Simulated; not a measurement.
This log comes from an electronic-structure code, run on Ti3SiO8 on the sites of tetragonal HfO2 (relaxed group Pmm2) (no longer in that coordination). The geometry is the PBEsol minimum.

Structure:
```
CELL_PARAMETERS angstrom
3.64186 0.00000 0.00000
0.00000 5.84969 0.00000
0.00000 0.00000 6.20011
ATOMIC_POSITIONS crystal
Ti 0.00000 0.75235 0.07580
Si 0.50000 0.00000 0.40787
O 0.50000 0.77210 0.57837
O 0.50000 0.77474 0.18192
O 0.00000 0.00000 0.33901
O 0.00000 0.00000 0.90525
Ti 0.00000 0.24765 0.07580
Ti 0.50000 0.50000 0.44208
O 0.50000 0.22790 0.57837
O 0.50000 0.22526 0.18192
O 0.00000 0.50000 0.32793
O 0.00000 0.50000 0.90566
```

Main lines of the log:
```
Functional definition: PBEsol
Crystal: 12 atoms, lattice volume = 132.086 Å³
Basis set: ecut = 420 eV, 2579 PW (Γ)
Bands: 56, of which v1, the nominal top of the filled ones, is band 44 counted from 1 (43 counted from 0)
Symmetry: 4 space group operations
k-points: 52 of 96 (irreducible under 1 space group operation, time reversal used)
preconditioner: auto → Resta (q_TF=auto, 2.550 Å⁻¹)  ε∞=7.0  [insulator: Δε(μ)=2.861 eV  ℏωp=25.8 eV]
SCF 1 converged in 15 iterations: F = -12544.514332 eV  dr2 = 7.04e-11
SCF 1 converged in 6 iterations: F = -12544.354566 eV  dr2 = 6.83e-8
SCF converged after 15 iterations
Free energy (F): -12544.514332 eV
Fermi energy:    6.684419 eV
--- Per-component energies (eV) ---
  E_band       = -712.068563
  E_kinetic    = 2271.443182
  E_local      = -6898.681942
  E_nonlocal   = 422.032056
  E_hartree    = 2725.427310
  E_xc         = -932.922620
  E_vxc        = -1166.521063
  E_paw        = -4780.019457
  E_vpaw       = -791.215367
  E_ewald      = -5352.544858
  E_core_change = 0.732017
--- Band table (eV; the first three rows and the last of 52) ---
  k-point 0: bands = […, 5.6626, 5.7074, 5.9564, 6.1419, 6.4689, 6.6319, 9.9135, 10.2919, 10.6847, 10.8084, …]
  k-point 1: bands = […, 5.6262, 5.6723, 5.7301, 6.1953, 6.3797, 6.6324, 9.9190, 10.3613, 10.6713, 10.7898, …]
  k-point 2: bands = […, 5.4359, 5.6549, 5.6821, 6.2401, 6.3000, 6.6293, 9.9248, 10.4467, 10.6593, 10.7719, …]
  k-point 51: bands = […, 5.5460, 5.6289, 6.0232, 6.3637, 6.3885, 6.4515, 9.7485, 10.1713, 10.3551, 10.4964, …]
--- Phonons (Γ-DFPT): 27 representative perturbations + reference ---
  Γ frequencies (cm⁻¹): 0.00 0.00 0.00 117.61 161.14 177.46 208.29 215.08 217.34 227.47 243.39 266.35 293.21 305.29 308.50 322.35 325.03 382.77 383.83 395.27 459.01 467.57 528.97 530.10 555.77 567.62 582.01 635.96 652.23 667.79 704.30 704.49 724.76 740.07 777.76 799.64
  ε∞ (high-frequency dielectric tensor):
        4.866284     0.000000     0.000000
        0.000000     6.299881     0.000000
        0.000000     0.000000     3.491958
  ε⁰ (static dielectric tensor: ions relaxed, cell fixed):
       18.363072     0.000000     0.000000
        0.000000    28.347869     0.000000
        0.000000     0.000000     4.952332
  ε⁰ − ε∞ (ionic part):
       13.496788     0.000000     0.000000
        0.000000    22.047988     0.000000
        0.000000     0.000000     1.460374
  Born effective charges Z* (e; rows j = field, columns β = displacement):
    site 0:
         4.94471    0.00000    0.00000
         0.00000    7.12092   -0.12960
         0.00000   -0.09319    2.56172
    site 1:
         3.97936    0.00000    0.00000
         0.00000    5.51237    0.00000
         0.00000    0.00000    2.64730
    site 2:
        -1.04509    0.00000    0.00000
         0.00000   -3.55396   -0.22500
         0.00000   -0.09343   -1.35594
    site 3:
        -3.96176    0.00000    0.00000
         0.00000   -1.75248    0.21221
         0.00000    0.03193   -1.18381
    site 4:
        -2.87041    0.00000    0.00000
         0.00000   -2.41886    0.00000
         0.00000    0.00000   -1.17404
    site 5:
        -0.90060    0.00000    0.00000
         0.00000   -5.17000    0.00000
         0.00000    0.00000   -1.24964
    site 6:
         4.94471    0.00000    0.00000
         0.00000    7.12092    0.12960
         0.00000    0.09319    2.56172
    site 7:
         4.74007    0.00000    0.00000
         0.00000    5.31889    0.00000
         0.00000    0.00000    2.58904
    site 8:
        -1.04509    0.00000    0.00000
         0.00000   -3.55396    0.22500
         0.00000    0.09343   -1.35594
    site 9:
        -3.96176    0.00000    0.00000
         0.00000   -1.75248   -0.21221
         0.00000   -0.03193   -1.18381
    site 10:
        -3.93550    0.00000    0.00000
         0.00000   -1.88334    0.00000
         0.00000    0.00000   -1.37700
    site 11:
        -0.88864    0.00000    0.00000
         0.00000   -4.98802    0.00000
         0.00000    0.00000   -1.47959
  ε∞ is read to err by 2.8e-2, Z* by 2.8e-2 e
  optical modes at Γ without the LO–TO term, one row a degenerate level:
      ω (cm⁻¹)  modes    IR ((D/Å)²/amu)
        117.61      1             0.3588
        161.14      1             0.4088
        177.46      1             0.0000
        208.29      1             0.0571
        215.08      1             1.6355
        217.34      1             1.6952
        227.47      1             6.5247
        243.39      1            38.5469
        266.35      1             0.0549
        293.21      1             0.0000
        305.29      1             5.7690
        308.50      1             0.0138
        322.35      1            20.5177
        325.03      1             0.1328
        382.77      1             0.0195
        383.83      1             2.9148
        395.27      1            11.0784
        459.01      1            89.1759
        467.57      1             0.1099
        528.97      1             0.1051
        530.10      1            93.1654
        555.77      1            18.7285
        567.62      1             8.2653
        582.01      1            12.7144
        635.96      1             0.0000
        652.23      1            18.6309
        667.79      1            44.2532
        704.30      1             2.2704
        704.49      1             3.8977
        724.76      1             5.7611
        740.07      1             0.5159
        777.76      1             0.6178
        799.64      1             0.2572
  optical modes at Γ + LO–TO along q̂ = [1.0000, 0.0000, 0.0000]:
      ω (cm⁻¹)  modes    IR ((D/Å)²/amu)
        117.61      1             0.3588
        162.03      1             0.0181
        177.46      1             0.0000
        208.35      1             0.0008
        216.56      1             0.0211
        217.34      1             1.6952
        239.14      1             0.3666
        243.39      1            38.5469
        266.35      1             0.0549
        293.21      1             0.0000
        305.29      1             5.7690
        308.50      1             0.0138
        325.03      1             0.1328
        347.35      1             1.0544
        382.77      1             0.0195
        383.83      1             2.9148
        395.27      1            11.0784
        467.57      1             0.1099
        528.97      1             0.1051
        530.10      1            93.1654
        555.77      1            18.7285
        557.11      1             1.3198
        582.01      1            12.7144
        635.96      1             0.0000
        652.23      1            18.6309
        667.79      1            44.2532
        697.11      1            16.8242
        704.30      1             2.2704
        704.49      1             3.8977
        740.07      1             0.5159
        777.76      1             0.6178
        799.64      1             0.2572
        823.32      1           112.7410
  optical modes at Γ + LO–TO along q̂ = [0.0000, 1.0000, 0.0000]:
      ω (cm⁻¹)  modes    IR ((D/Å)²/amu)
        118.38      1             0.0138
        161.14      1             0.4088
        177.46      1             0.0000
        208.29      1             0.0571
        215.08      1             1.6355
        218.20      1             0.0122
        227.47      1             6.5247
        266.35      1             0.0549
        285.89      1             1.1961
        293.21      1             0.0000
        308.50      1             0.0138
        322.35      1            20.5177
        322.52      1             1.9376
        325.03      1             0.1328
        382.77      1             0.0195
        385.50      1             0.0772
        410.01      1             1.5430
        459.01      1            89.1759
        467.57      1             0.1099
        528.97      1             0.1051
        551.15      1             0.1696
        567.62      1             8.2653
        582.01      1            12.7144
        626.52      1             5.6961
        635.96      1             0.0000
        652.23      1            18.6309
        702.24      1             0.3692
        704.30      1             2.2704
        724.76      1             5.7611
        740.07      1             0.5159
        776.76      1             0.5887
        799.64      1             0.2572
        929.40      1           209.4223
  optical modes at Γ + LO–TO along q̂ = [0.0000, 0.0000, 1.0000]:
      ω (cm⁻¹)  modes    IR ((D/Å)²/amu)
        117.61      1             0.3588
        161.14      1             0.4088
        177.46      1             0.0000
        208.29      1             0.0571
        215.08      1             1.6355
        217.34      1             1.6952
        227.47      1             6.5247
        243.39      1            38.5469
        266.66      1             0.0237
        293.21      1             0.0000
        305.29      1             5.7690
        308.56      1             0.0054
        322.35      1            20.5177
        325.64      1             0.0550
        382.84      1             0.0072
        383.83      1             2.9148
        395.27      1            11.0784
        459.01      1            89.1759
        467.85      1             0.0287
        529.15      1             0.0151
        530.10      1            93.1654
        555.77      1            18.7285
        567.62      1             8.2653
        602.23      1             1.7261
        635.96      1             0.0000
        667.79      1            44.2532
        695.44      1             2.2249
        704.49      1             3.8977
        724.76      1             5.7611
        734.40      1             4.5047
        760.47      1            23.6719
        777.76      1             0.6178
        802.03      1             2.5621
```

Problem. Which of these blocks stood in the input: relax, gw, phonons, dielectric, magnetization (spin_orbit)?

Solution. phonons. Frequencies at Γ with ε∞ and Born charges come from phonons by dfpt with dielectric on.

Problem. Which k mesh was typed?

Solution. 6×4×4, Γ-centred. The answer isn't unique; the calculation gave this one.

Problem. How were the bands filled?

Solution. Fixed occupations.

Wall time 42 s on 1 × NVIDIA H100 80GB HBM3 with 2 threads of AMD EPYC 7R13 Processor (Zen 3) (shared host), load about 1.3 per core; peak host memory 3.3 GiB.

All values are calculated for a non-magnetic cell, which may be hypothetical.

For a response run the program warns that the ground state's bands aren't all converged, so ε∞ carries an extra error.
